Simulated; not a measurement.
input.yaml

```yaml
crystal:
  lattice:
    - [3.7639089851, 0.0, 0.0]
    - [-1.8819544926, 3.2596407987, 0.0]
    - [0.0, 0.0, 2.2794089607]
  atoms:
    - { symbol: Ni, position: [1.0, 1.0, 0.0], spin: 0.623 }
    - { symbol: Ni, position: [0.3333333333, 0.6666666667, 0.5], spin: 0.671 }
    - { symbol: Ni, position: [0.6666666667, 0.3333333333, 0.5], spin: 0.671 }
hamiltonian:
  xc: pbesol
  pseudopotentials:
    kind: paw
    paw:
      Ni: "pseudopotentials/Ni.paw"
basis:
  ecutwfc: 420
  fft_grid_basis: typed
kpoints:
  mp_grid: { grid: [10, 10, 15], shift: [0, 0, 0] }
magnetization:
  spin_polarized: true
scf:
  occupations: { method: fermi_dirac, width: 0.05 }
  lower_state_search: "off"
output:
  stress: true
```

Output

```
Warning: the record states the generating functional pbe (its physics header spells it `PBE`), which answers neither for hamiltonian.xc's functional nor for the pbesol family's — results may be inconsistent (PPs are generated against a specific XC)
Engine: dft, x86_64-unknown-linux-gnu
Pseudopotentials: kind: paw
Pseudopotential: Ni, paw, valence charge 18, recommended cutoff 420 eV (normal) 
Functional definition: PBEsol
  exchange = pbesol_x
  correlation = pbesol_c
Crystal: 3 atoms, lattice volume = 27.966 Å³
Basis set: ecut = 420 eV, 547 PW (Γ)
Bands: 34, of which v1, the nominal top of the filled ones, is band 27 counted from 1 (26 counted from 0)
Symmetry: 24 space group operations
Space group: P6/mmm (ITA 191), of the structure as read, at distance tolerance 3.0e-5 Å
Magnetic group: BNS 191.233 (UNI 1463), of the structure as read, at distance tolerance 3.0e-5 Å
k-points: 112 of 1500
Non-local potential: Ni, projectors of the file, l = 0: 3, l = 1: 2, l = 2: 3, l = 3: 1
PAW form: soft (Blöchl's): semilocal exchange-correlation on the pseudo side does not see the compensation charge
PAW frozen core: Ni, regenerated for the run's functional, and the local potential with it (the file was generated under x = pbe(κ = 0.804, μ = 0.2195149727645171), c = pbe(β = 0.06672455060314922))
PAW one-centre angular grid: Ni, 590 points (default); XC on 64 Gauss nodes
Initial density: superposition of atomic densities (chi_scale 0.1, normalization cell)
Starting moments: Σ|m| = 1.965 μB on 3 of 3 sites
Initial wavefunctions: pseudopotential atomic-orbital guess
Functional: x = pbesol(κ = 0.804, μ = 0.12345679012345678), c = pbesol(β = 0.046)
iter 1 solved again at ethr=4.39e-4 eV; its pass at ethr=3.10e-3 eV (dr2=2.37e-1 eV) is discarded
SCF iter   1: F=—  HF=-17414.120151 eV  |F-HF|=—  |Δ(HF+E_count)|=         —  Δρ=3.16e-2 (↑1.18e-2 ↓3.16e-2)  dr2=2.38e-1  dr2_m=4.20e-2  M=1.685 μB ∫|m|=1.736 μB  β_m=0.30  ethr=4.39e-4  ⟨swp⟩=1.2  Hψ=35193  notcnv=0
SCF iter   2: F=—  HF=-17414.115211 eV  |F-HF|=—  |Δ(HF+E_count)|=   4.94e-3  Δρ=3.47e-2 (↑1.71e-2 ↓3.47e-2)  dr2=4.63e-1  dr2_m=3.37e-2  M=1.583 μB ∫|m|=1.657 μB  β_m=0.30  ethr=4.39e-4  ⟨swp⟩=2.2  Hψ=11492  notcnv=0
SCF iter   3: F=—  HF=-17414.136702 eV  |F-HF|=—  |Δ(HF+E_count)|=   2.15e-2  Δρ=4.28e-2 (↑1.70e-2 ↓4.28e-2)  dr2=7.39e-1  dr2_m=6.67e-2  M=1.671 μB ∫|m|=1.764 μB  β_m=0.30  ethr=4.39e-4  ⟨swp⟩=2.3  Hψ=10210  notcnv=0  defer=100
SCF iter   4: F=—  HF=-17414.117740 eV  |F-HF|=—  |Δ(HF+E_count)|=   1.90e-2  Δρ=8.37e-3 (↑5.97e-3 ↓8.37e-3)  dr2=8.87e-3  dr2_m=4.53e-3  M=1.618 μB ∫|m|=1.724 μB  β_m=0.30  ethr=4.39e-4  ⟨swp⟩=2.1  Hψ=9626  notcnv=0  defer=251
SCF iter   5: F=—  HF=-17414.134282 eV  |F-HF|=—  |Δ(HF+E_count)|=   1.65e-2  Δρ=4.21e-3 (↑4.21e-3 ↓3.68e-3)  dr2=5.68e-3  dr2_m=2.05e-3  M=1.606 μB ∫|m|=1.723 μB  β_m=0.30  ethr=1.64e-5  ⟨swp⟩=2.1  Hψ=14879  notcnv=0  defer=253
SCF iter   6: F=—  HF=-17414.135753 eV  |F-HF|=—  |Δ(HF+E_count)|=   1.47e-3  Δρ=3.18e-3 (↑3.18e-3 ↓2.31e-3)  dr2=1.64e-3  dr2_m=1.40e-3  M=1.609 μB ∫|m|=1.735 μB  β_m=1.00  ethr=1.05e-5  ⟨swp⟩=1.0  Hψ=7496  notcnv=0  defer=253
SCF iter   7: F=—  HF=-17414.137342 eV  |F-HF|=—  |Δ(HF+E_count)|=   1.59e-3  Δρ=1.63e-3 (↑1.63e-3 ↓6.95e-4)  dr2=6.44e-4  dr2_m=1.93e-4  M=1.604 μB ∫|m|=1.752 μB  β_m=1.00  ethr=3.03e-6  ⟨swp⟩=2.1  Hψ=9427  notcnv=0  defer=253
SCF iter   8: F=—  HF=-17414.137542 eV  |F-HF|=—  |Δ(HF+E_count)|=   2.00e-4  Δρ=1.04e-3 (↑3.64e-4 ↓1.04e-3)  dr2=1.53e-4  dr2_m=1.04e-4  M=1.608 μB ∫|m|=1.761 μB  β_m=1.00  ethr=1.19e-6  ⟨swp⟩=1.7  Hψ=8836  notcnv=0  defer=253
SCF iter   9: F=—  HF=-17414.137726 eV  |F-HF|=—  |Δ(HF+E_count)|=   1.84e-4  Δρ=5.18e-4 (↑4.49e-4 ↓5.18e-4)  dr2=1.11e-4  dr2_m=2.81e-5  M=1.612 μB ∫|m|=1.767 μB  β_m=1.00  ethr=2.83e-7  ⟨swp⟩=1.0  Hψ=7407  notcnv=0  defer=253
SCF iter  10: F=—  HF=-17414.137858 eV  |F-HF|=—  |Δ(HF+E_count)|=   1.32e-4  Δρ=3.62e-4 (↑3.62e-4 ↓2.67e-4)  dr2=3.32e-5  dr2_m=1.59e-5  M=1.615 μB ∫|m|=1.770 μB  β_m=0.30  ethr=2.05e-7  ⟨swp⟩=1.0  Hψ=7362  notcnv=0  defer=253
Mixer restart at iter 10: flushing history
spin-set hold released at iteration 10 (site moments contracting): the magnetisation degrees of freedom join the quasi-Newton model from the next iteration; the mixer history was flushed
SCF iter  11: F=—  HF=-17414.138030 eV  |F-HF|=—  |Δ(HF+E_count)|=   1.72e-4  Δρ=1.59e-3 (↑4.02e-4 ↓1.59e-3)  dr2=8.80e-4  dr2_m=1.08e-4  M=1.615 μB ∫|m|=1.771 μB  β_m=0.32  ethr=6.15e-8  ⟨swp⟩=2.0  Hψ=11802  notcnv=0  defer=253  recentre
SCF iter  12: F=—  HF=-17414.138086 eV  |F-HF|=—  |Δ(HF+E_count)|=   5.51e-5  Δρ=1.86e-3 (↑1.01e-3 ↓1.86e-3)  dr2=1.62e-3  dr2_m=1.32e-4  M=1.621 μB ∫|m|=1.777 μB  β_m=0.05  ethr=6.15e-8  ⟨swp⟩=2.1  Hψ=12894  notcnv=0  defer=253
SCF iter  13: F=—  HF=-17414.138071 eV  |F-HF|=—  |Δ(HF+E_count)|=   1.48e-5  Δρ=4.44e-4 (↑4.33e-4 ↓4.44e-4)  dr2=9.42e-7  dr2_m=4.79e-5  M=1.620 μB ∫|m|=1.776 μB  β_m=0.07  ethr=6.15e-8  ⟨swp⟩=2.0  Hψ=10895  notcnv=0  defer=253
SCF iter  14: F=—  HF=-17414.138112 eV  |F-HF|=—  |Δ(HF+E_count)|=   4.09e-5  Δρ=4.09e-4 (↑3.68e-4 ↓4.09e-4)  dr2=1.19e-6  dr2_m=3.79e-5  M=1.624 μB ∫|m|=1.781 μB  β_m=0.14  ethr=1.74e-9  ⟨swp⟩=2.0  Hψ=13534  notcnv=0  defer=253
SCF iter  15: F=—  HF=-17414.138160 eV  |F-HF|=—  |Δ(HF+E_count)|=   4.83e-5  Δρ=2.09e-4 (↑1.88e-4 ↓2.09e-4)  dr2=4.59e-7  dr2_m=9.87e-6  M=1.632 μB ∫|m|=1.791 μB  β_m=0.28  ethr=1.74e-9  ⟨swp⟩=2.3  Hψ=13922  notcnv=0  defer=253
SCF iter  16: F=—  HF=-17414.138173 eV  |F-HF|=—  |Δ(HF+E_count)|=   1.33e-5  Δρ=1.47e-4 (↑4.04e-5 ↓1.47e-4)  dr2=2.24e-6  dr2_m=2.13e-6  M=1.639 μB ∫|m|=1.800 μB  β_m=0.61  ethr=8.50e-10  ⟨swp⟩=2.8  Hψ=14700  notcnv=0  defer=253
SCF iter  17: F=—  HF=-17414.138174 eV  |F-HF|=—  |Δ(HF+E_count)|=   5.90e-7  Δρ=1.57e-4 (↑2.86e-5 ↓1.57e-4)  dr2=7.75e-6  dr2_m=1.10e-6  M=1.640 μB ∫|m|=1.800 μB  β_m=0.65  ethr=8.50e-10  ⟨swp⟩=2.0  Hψ=11094  notcnv=0  defer=253
SCF iter  18: F=—  HF=-17414.138174 eV  |F-HF|=—  |Δ(HF+E_count)|=   6.77e-8  Δρ=8.53e-5 (↑4.67e-5 ↓8.53e-5)  dr2=3.00e-6  dr2_m=2.60e-7  M=1.640 μB ∫|m|=1.800 μB  β_m=0.47  ethr=8.50e-10  ⟨swp⟩=2.0  Hψ=13056  notcnv=0  defer=253
SCF iter  19: F=—  HF=-17414.138174 eV  |F-HF|=—  |Δ(HF+E_count)|=   2.81e-7  Δρ=2.72e-5 (↑4.45e-6 ↓2.72e-5)  dr2=2.01e-7  dr2_m=4.53e-8  M=1.640 μB ∫|m|=1.801 μB  β_m=0.74  ethr=8.50e-10  ⟨swp⟩=2.1  Hψ=11060  notcnv=0  defer=253
SCF iter  20: F=—  HF=-17414.138174 eV  |F-HF|=—  |Δ(HF+E_count)|=   1.27e-9  Δρ=1.90e-5 (↑4.11e-6 ↓1.90e-5)  dr2=1.22e-7  dr2_m=1.62e-8  M=1.640 μB ∫|m|=1.801 μB  β_m=0.85  ethr=1.85e-10  ⟨swp⟩=3.3  Hψ=20378  notcnv=0
SCF iter  21: F=-17414.138174 eV  HF=-17414.138174 eV  |F-HF|=3.03e-9  |Δ(HF+E_count)|=   4.36e-9  Δρ=2.83e-6 (↑9.61e-7 ↓2.83e-6)  dr2=3.22e-9  dr2_m=2.78e-10  M=1.640 μB ∫|m|=1.801 μB  ethr=1.85e-10  ⟨swp⟩=3.0  Hψ=19199  notcnv=0
SCF 1 converged in 21 iterations: F = -17414.138174 eV  dr2 = 3.22e-9
SCF converged after 21 iterations
Magnetization: 1.6400 μB (27.8200 up, 26.1800 down)
Absolute magnetization: 1.8025 μB (∫|ρ↑−ρ↓|, with the PAW one-centre terms)
Spin contamination: 0.0103 ħ² per cell (⟨S²⟩ above its minimum at these occupations)
Per-site moments (μB) at R_I (Å): [(0.5700282013656532, 0.9402561962887501), (0.572419394130529, 0.8964012196327519), (0.5724193941305289, 0.8964012196327519)]
Free energy (F): -17414.138174 eV
Harris-Foulkes:  -17414.138174 eV  (|F-HF|=3.03e-9)
Internal energy: -17414.094100 eV  (E = F + TS)
E sigma→0 (E₀):  -17414.116137 eV
Entropy (-TS):   -0.044074 eV (-14.691 meV/atom)
Fermi energy:    21.786429 eV
--- Per-component energies (eV) ---
  E_band       = -671.213710
  E_kinetic    = 858.757727
  E_local      = -9565.830916  (includes V_loc(G=0)·N_el)
  E_nonlocal   = 1908.222251
  E_hartree    = 4013.275186
  E_xc         = -258.425760
  E_vxc        = -334.624526  (∫ρ·V_xc dr)
  E_paw        = -4781.847418  (= ΣΔE_a)
  E_vpaw       = -1564.290476  (= ΣTr[D̂ρ^β])
  E_aug_tail   = 0.001434  (compensation charges beyond the density's cutoff)
  E_ewald      = -9588.838471
  E_core_change = 0.591867  (= ΣΔE_core)
  E_smearing   = -0.044074  (= −TS)
  E_closure    = -0.000000  (closes the sum)
  Σ components = -17414.138174   (vs F -17414.138174, Δ=0.00e0)
--- Stress (GPa, compression-positive) ---
       38.598100       0.000000      -0.000000
        0.000000      38.598100      -0.000000
       -0.000000      -0.000000      36.347648
  P = ⅓ Tr σ = 37.8479 GPa (378.479 kbar)
```

Cost: the PBEsol equation of state behind this (3 atoms in its input) took 7.3 s of wall time on 2 threads (processor not recorded). The program was a development build.
